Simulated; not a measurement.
# LaNi2P2: Ni vacancy

All numbers are calculated (PBE, no spin polarisation, no spin-orbit coupling; PAW set soft_2, 420 eV, k-mesh 4×4×2 shifted by half a step), not measured.

The relaxed host crystal (no gap at this level of theory):

```
La Ni P
1.0
    -2.00509    2.00509    4.83690
     2.00509   -2.00509    4.83690
     2.00509    2.00509   -4.83690
La Ni P
1 2 2
Direct
  0.00000 0.00000 0.00000
  0.75000 0.25000 0.50000
  0.25000 0.75000 0.50000
  0.36831 0.36831 0.00000
  0.63169 0.63169 0.00000
```

Supercell of 20 atoms, rows of the matrix [[1,1,2],[-1,1,0],[-1,-1,0]] times the cell vectors; Ni vacancy at (0.750, 0.250, 0.500) in fractions of the cell above. Atoms are relaxed at the host's cell, from a start shaken by 0.05 Å near the defect. The cell loses 1 of its 8 Ni, so this is a heavily defective crystal.

Distances from the empty Ni site (Å), by shell of the perfect crystal:

```
shell  perfect crystal  relaxed, charge 0
  4 P             2.31               2.30
```

```
charge  gap of the cell on the mesh (eV)
     0                              0.00
```

Formation energy of the neutral defect: 0.81 eV, taking atoms from and to the elements' standard states (no corrections for gases), so it belongs to those chemical potentials alone.

Relaxed cell at charge 0:

```
LaNi2P2 V_Ni charge 0
1.0
     4.0102    4.0102    0.0000
     4.0102   -4.0102    0.0000
     0.0000    0.0000   -9.6738
La Ni P
4 7 8
Direct
  0.0038 0.4978 0.4958
  0.0039 0.0043 0.0050
  0.4973 0.0043 0.4958
  0.4973 0.4978 0.0050
  0.2506 0.7511 0.7504
  0.7506 0.7512 0.2504
  0.7506 0.2511 0.7504
  0.2505 0.7510 0.2504
  0.2506 0.2510 0.7504
  0.7505 0.2510 0.2504
  0.7505 0.7511 0.7504
  0.5027 0.5032 0.6320
  0.4994 0.0021 0.1323
  0.9984 0.9989 0.6319
  0.0016 0.4999 0.1324
  0.4995 0.5000 0.3684
  0.5027 0.9989 0.8689
  0.0017 0.0022 0.3684
  0.9985 0.5032 0.8689
```

Caveats: a metal with Cr, Mn, Fe, Co or Ni was run without spin, and may be magnetic; small supercell, so energies and levels can be off by tenths of an eV; one random start near the defect, so other minima are possible.

Wall time of the runs, where recorded: PBE single point (20 atoms), 1.6 s; PBE cell relaxation (2 runs, 5 atoms), 7.2 to 25 s each; PBE relaxation (19 atoms), 62 s. They ran on 8 threads of Arm Neoverse V2. Launch command: `dft run input.yaml --threads 8 --pin off --max-ram 14336MiB --backend cpu --events-out ev --progress --plain --runs-dir out`. The times give a sense of scale, and aren't a controlled comparison. The machines were shared with other jobs. The program was a development build.
